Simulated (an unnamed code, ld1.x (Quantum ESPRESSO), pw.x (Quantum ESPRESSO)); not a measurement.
## From atom to crystal: TM potential for Ir (Z = 77)

ld1.x (Quantum ESPRESSO) 7.5 input, shortened:

```
&input
   title='Ir', zed=77., rel=1, dft='PBE', iswitch=3,
   config='[Xe] 4f14 5d8 6s1 6p0'
 /
 &inputp
   pseudotype=2, tm=.true., lloc=0,
   nlcc=.false.
 /
3
6P  2  1   0.00   0.00  3.70  3.70  0.0
5D  3  2   8.00   0.00  1.85  1.85  0.0
6S  1  0   1.00   0.00  1.85  1.85  0.0
 &test
   configts(1)='5d8 6s1 6p0'
 /
```

Atomic tests: cutoffs needed: 40 Ry and 70 Ry (the cutoffs (Ry, on a coarse ladder) from which the occupation-weighted sum of valence levels, in a spherical-Bessel basis at the reference potential, stays within 10 and 1 mRy of its value at 400 Ry); ghost test: no extra level below or beside the all-electron valence levels (p, d, s, f tested) (spherical-Bessel basis up to 400 Ry, 20 bohr box); largest excitation error: -147 meV (all-electron minus pseudo) for 5d6 6s0 6p0, out of 7 test configurations.

Crystal test: diamond Ir in pw.x 7.5, no spin, 8³ k-points, Fermi–Dirac smearing 0.01 Ry, cutoffs 85/340 Ry. The reference is all-electron LAPW (unnamed code) with the same functional, mesh and smearing; V0 and B0 come from Birch–Murnaghan fits to the pressures at five volumes. Errors are pseudo minus all-electron; Δ is the rms difference of the E(V) curves that follow from these fits, minima aligned, over ±6 % about the mean V0. Mesh and smearing are coarse, so the numbers serve the comparison and aren't converged zero-temperature values; the lattice is a test structure that the element need not adopt.

All-electron: a0 = 5.571 Å (V0 = 21.61 Å³/atom), B0 = 182.3 GPa.

Q: How far does the potential miss the all-electron equation of state?

A: mean pressure error (GPa): +6.40; a0 (Å): 5.634; a0 error (%): +1.13; B0 error (%): -5.8; Δ (meV/atom): 28.7. The largest radius (3.70 bohr) exceeds half the bond length (2.28 bohr), so the spheres overlap, which is one possible source of error among others. This is a poor potential for the solid.

| V (Å³/atom) | P all-electron (GPa) | P pseudo (GPa) |
| --- | --- | --- |
| 20.480 | 11.23 | 18.73 |
| 21.019 | 5.43 | 12.33 |
| 21.558 | 0.45 | 6.80 |
| 22.097 | -3.84 | 2.01 |
| 22.636 | -7.51 | -2.11 |

Q: At the middle volume, how do free energy and pressure move when the wave cutoff is lowered (ecutrho kept at four times it)?

A:

```
cutoff (Ry)  shift of F (meV/atom)  shift of P (GPa)
         38                 +117.6             -6.07
         51                  +19.4             +0.12
         68                   +4.9             -0.22
```

The run at the middle volume (29 k-points, 10 iterations) took about 26 s on one core of a shared host (Neoverse-V2, 32 threads, 247 GiB, load 15).
